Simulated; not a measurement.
Level of theory: DFT PBE, scalar-relativistic, plane waves, PAW. Cutoff 420 eV, Γ-centred 12×12×4 mesh (6-atom cell), Gaussian smearing of 0.10 eV, no spin polarisation.

The zero of energy is the elements' standard structures at the same level; no fitted shifts are applied. The references include crystalline Hg.

**Question.** Find a candidate trigonal metal with formula CdHg₂Se₃, with a formation energy near −0.35 eV/atom and a density near 6.84 g/cm³, in a cell of 6 atoms. Its symmetry should be P3m1 (No. 156).

**Answer.** CdHg₂Se₃, space group P3m1 (No. 156). Cd has 4 Se at 2.69 Å; Hg on its first site is surrounded by 4 Se at 2.71 Å; Hg on its second site is surrounded by 4 Se at 2.71 Å; around Se on its first site lie 1 Cd at 2.69 Å and 3 Hg at 2.71 Å; 2 more sites not described.

Space group P3m1 (No. 156). a = 4.414 Å, b = 4.414 Å, c = 10.794 Å, α = 90.00°, β = 90.00°, γ = 120.00°
| atom | site | symmetry | x | y | z |
| --- | --- | --- | --- | --- | --- |
| Cd | 1a | 3m. | 0.0000 | 0.0000 | 0.0009 |
| Hg | 1c | 3m. | 0.6667 | 0.3333 | 0.6676 |
| Hg | 1b | 3m. | 0.3333 | 0.6667 | 0.3322 |
| Se | 1a | 3m. | 0.0000 | 0.0000 | 0.7517 |
| Se | 1c | 3m. | 0.6667 | 0.3333 | 0.4168 |
| Se | 1b | 3m. | 0.3333 | 0.6667 | 0.0808 |

| Quantity | Value |
| --- | --- |
| Volume per atom | 30.36 Å³ |
| Density | 6.84 g/cm³ |
| Formation energy | −0.35 eV/atom |
| Gap on the 12×12×4 mesh of the 6-atom cell | 0 eV (the bands meet within 0.015 eV) |

It was reached by relaxing an invented guess, and it needn't be the stable form of this composition. The answer needn't be unique; the calculation gave this one.

These runs have no spin–orbit coupling, which can matter for Hg. The reference form of Se is held partly by dispersion forces, which this level lacks. A later test with randomly moved atoms came back to the same energy, though modes that don't fit the test's cell weren't probed.

Wall time of the runs with 6 atoms in the input, where recorded: PBE single point, 5.9 s; PBE cell relaxation (2 runs), 30 s to 2.5 min each. They ran on one thread of Intel Xeon 6975P-C (Granite Rapids). Launch command: `dft run input.yaml --threads 1 --pin off --max-ram 2560MiB --backend cpu --events-out ev --progress --plain --runs-dir out`. This isn't a like-for-like benchmark. The hosts were shared, and the program was a development build.
